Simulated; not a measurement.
# Bi2O3: the cost of one run

Method: DFT PBE, scalar-relativistic, plane waves, PAW.

## 1. The system as given

The structure is trigonal, space group P-3m1 (No. 164). The conventional cell has a = 3.854 Å, b = 3.854 Å, c = 5.927 Å, α = 90.00°, β = 90.00°, γ = 120.00°. Around Bi (site symmetry 3m) lie 7 O at 2.30 to 2.65 Å. O (site symmetry 3m) is surrounded by 4 Bi at 2.30 to 2.34 Å. O (site symmetry -3m) is surrounded by 6 Bi at 2.65 Å.

As a file:

```
CELL_PARAMETERS angstrom
3.85352 0.00000 0.00000
-1.92676 3.33725 0.00000
0.00000 0.00000 5.92726
ATOMIC_POSITIONS crystal
Bi 0.66667 0.33333 0.75648
Bi 0.33333 0.66667 0.24352
O 0.66667 0.33333 0.36848
O 0.33333 0.66667 0.63152
O 0.00000 0.00000 0.00000
```

Source of the structure: the Materials Project (structure only).

(A quick probe on a coarse mesh, which set the mesh and smearing, is not shown.)

## 3. The relaxation

input.yaml reads:

```yaml
crystal:
  lattice:
    - [3.8535231672, 0.0, 0.0]
    - [-1.9267615836, 3.3372489569, 0.0]
    - [0.0, 0.0, 5.9272598622]
  atoms:
    - { symbol: Bi, position: [0.66666667, 0.33333333, 0.75648235] }
    - { symbol: Bi, position: [0.33333333, 0.66666667, 0.24351765] }
    - { symbol: O, position: [0.66666667, 0.33333333, 0.36848129] }
    - { symbol: O, position: [0.33333333, 0.66666667, 0.63151871] }
    - { symbol: O, position: [0.0, 0.0, 0.0] }
basis:
  ecutwfc: 420
kpoints:
  mp_grid: { grid: [12, 12, 6] }
hamiltonian:
  xc: pbe
scf:
  occupations: { method: gaussian, width: 0.02 }
output:
  forces: true
  stress: true
  eigenvalues: true
  write_density: true
  write_potential: true
  elf: true
  volumetric_format: npy
relax:
  adjacent_minimum: "off"
  f_tol: 0.005
  max_steps: 80
  cell: { stress_tol: 0.05 }
```

On the command line:

```sh
dft run input.yaml --threads 4 --pin off --max-ram 9216MiB --backend cpu --events-out ev --progress --plain --runs-dir out
```

Q: Estimate wall time and peak memory on 4 threads of Arm Neoverse V1, shared host.

About 37 s, with a peak of 0.52 GiB.
